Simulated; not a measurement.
## Trial structures of LuAs: starts and ends

Computed with an electronic-structure code, DFT PBE, scalar-relativistic, plane waves, PAW. All cells share a 420 eV cutoff and Γ-centred k meshes spaced at most about 0.3 Å⁻¹ (about 0.25 or finer for metals, 2π included). No spin polarisation in the final relaxations.

Each guess was relaxed in cell and atoms at zero pressure, within the symmetry of its start. Temperature and zero-point effects are left out. Coordination counts As atoms around Lu (those within 1.25 times the shortest such distance or 1.15 times the sum of covalent radii, 1.27 where that leaves under three; a plus sign parts nearer from farther groups; the shortest distance is added where it exceeds 1.18 times the sum of covalent radii; a slash parts the counts of unlike sites).

```json
{"guess": "1", "made from": "LaZn type", "start group": "Pm-3m", "V start (Å³/atom)": "27.4", "end group": "Pm-3m (caesium chloride)", "V end (Å³/atom)": "21.7", "coordination at the end": "Lu 8", "gap on mesh (eV)": "0", "E over the lowest end (meV/atom)": "7"}
{"guess": "2", "made from": "LiGa type", "start group": "Fd-3m", "V start (Å³/atom)": "23.3", "end group": "?", "V end (Å³/atom)": "?", "coordination at the end": "?", "gap on mesh (eV)": "?", "E over the lowest end (meV/atom)": "?"}
{"guess": "3", "made from": "GaAs type", "start group": "F-43m", "V start (Å³/atom)": "25.2", "end group": "F-43m (zinc blende)", "V end (Å³/atom)": "32.0", "coordination at the end": "Lu 4", "gap on mesh (eV)": "1.67", "E over the lowest end (meV/atom)": "0"}
{"guess": "4", "made from": "random cell", "start group": "P4/mmm", "V start (Å³/atom)": "29.3", "end group": "P4/mmm", "V end (Å³/atom)": "36.2", "coordination at the end": "Lu 2/8 from 4.1 Å", "gap on mesh (eV)": "0", "E over the lowest end (meV/atom)": "1467"}
```

Guess 2 as it starts:

```xyz
4
Lattice="0.0000 3.5967 3.5967 3.5967 0.0000 3.5967 3.5967 3.5967 0.0000" Properties=species:S:1:pos:R:3 pbc="T T T"
Lu    0.0000    0.0000    0.0000
Lu    1.7983    1.7983    1.7983
As    3.5967    3.5967    3.5967
As    5.3950    5.3950    5.3950
```

Q: Predict the end of this guess and its energy over the lowest end.

A: It ends in the NaTl (B32) type, space group Fd-3m (No. 227), with a = 7.024 Å, 21.7 Å³/atom and no gap. It lies 0.72 eV/atom over the lowest end, above guess 1 and below guess 4. Counting As atoms around Lu, this end has Lu 4+6 and the lowest (guess 3) has Lu 4.

```xyz
4
Lattice="0.0000 3.5122 3.5122 3.5122 0.0000 3.5122 3.5122 3.5122 0.0000" Properties=species:S:1:pos:R:3 pbc="T T T"
Lu    3.5122    3.5122    3.5122
Lu    5.2683    5.2683    5.2683
As    0.0000    0.0000    0.0000
As    1.7561    1.7561    1.7561
```

The zero of energy is the elements' standard structures at the same level; no fitted shifts are applied.

Q: Is the lowest end bound against the elements?

A: Yes: its formation energy is −0.930 eV/atom. A negative formation energy is needed for stability but isn't enough: competing phases decide.

For metals, differences of a few meV/atom aren't resolved. Kohn–Sham gaps at this level usually fall short of measured ones. The reference form of As is held partly by dispersion forces, which this level lacks. Cells relaxed within their symmetry can be saddle points. A lower structure may well exist outside this small set. Some structure types and database cells were kept out of the candidates from the start, so a known form may be missing.

Run times: 4 of the runs behind this (PBE cell relaxation; inputs of 2 to 4 atoms) took 28 s to 2.6 min of wall time each, on one thread of Intel Xeon Platinum 8375C (Ice Lake). Launch command: `dft run input.yaml --threads 1 --pin off --max-ram 2560MiB --backend cpu --events-out ev --progress --plain --runs-dir out`. The hosts were shared with other jobs. The program was a development build.
